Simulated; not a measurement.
**Structure search: one CaIr2 candidate**

Computed with an electronic-structure code, DFT PBE, scalar-relativistic, plane waves, PAW. Cutoff 420 eV, Gaussian smearing, Γ-centred meshes. Cell and atoms relax first on a coarse mesh and then on a finer one. In between, the cell is made exact in the group found at 0.06 Å. In metals the finer mesh still leaves noise of several meV/atom or more. The steps can't lower the symmetry of their start. No spin polarisation in the relaxation; trial moments died out in a coarse test.

A trial structure of CaIr2 was built thus: close-packed layers stacked ABC (P-3m1, No. 164) (elements of the layers in order: Ca Ir Ir). The dimensions are guesses.

```cif
data_structure
_symmetry_space_group_name_H-M 'P 1'
_symmetry_Int_Tables_number 1
_cell_length_a 3.3396
_cell_length_b 3.3396
_cell_length_c 7.4440
_cell_angle_alpha 90.000
_cell_angle_beta 90.000
_cell_angle_gamma 120.000
_cell_volume 71.90
loop_
_atom_site_label
_atom_site_type_symbol
_atom_site_fract_x
_atom_site_fract_y
_atom_site_fract_z
_atom_site_occupancy
Ca1 Ca 0.00000 0.00000 0.00000 1
Ir1 Ir 0.33333 0.66667 0.36014 1
Ir2 Ir 0.66667 0.33333 0.63986 1
```

The zero of energy is the elements' standard structures at the same level; no fitted shifts are applied.

Task: What does it relax into?

Result: The symmetry stays P-3m1 (No. 164). The volume per atom shrinks by 28.6 %, from 24.0 to 17.1 Å³. The shortest distance goes from 2.84 Å (Ir–Ir) to 2.74 Å (Ir–Ir). The ratio c/a of the conventional cell changes by a factor of 1.11. The energy falls by about 0.60 eV/atom (the start's value is from the coarse mesh). Conventional cell: a = 2.883 Å, c = 7.132 Å. Around Ca lie 6 Ca at 2.88 Å and 6 Ir at 2.99 Å; Ir is surrounded by 9 Ir at 2.74–2.88 Å and 3 Ca at 2.99 Å.

```
Ca Ir
1.0
     2.88325    0.00000    0.00000
    -1.44162    2.49697    0.00000
     0.00000    0.00000    7.13218
Ca Ir
1 2
Direct
  0.00000 0.00000 0.00000
  0.33333 0.66667 0.34771
  0.66667 0.33333 0.65229
```

Task: How does it come out in energy, and is it a metal?

Result:

| Item | Value |
| --- | --- |
| Energy over the elements | +0.36 eV/atom |
| Gap on the 18×18×8 mesh of the 3-atom cell | 0 eV (a metal) |

The separate elements lie lower, so it is unstable against them.

The last run used Gaussian smearing of 0.10 eV. Spin–orbit coupling, which can matter for Ir, is left out. Symmetry constrained the relaxation, so the result can be a saddle point.

Wall time of the runs with 3 atoms in the input, where recorded: PBE single point (2 runs), 1.1 to 3.1 s each; PBE cell relaxation (2 runs), 8 to 49 s each. They ran on one thread of Intel Xeon 6975P-C (Granite Rapids). Launch command: `dft run input.yaml --threads 1 --pin off --max-ram 2048MiB --backend cpu --events-out ev --progress --plain --runs-dir out`. Each time covers all that its run computed. The hosts were shared, so the times are rough. The program was a development build.
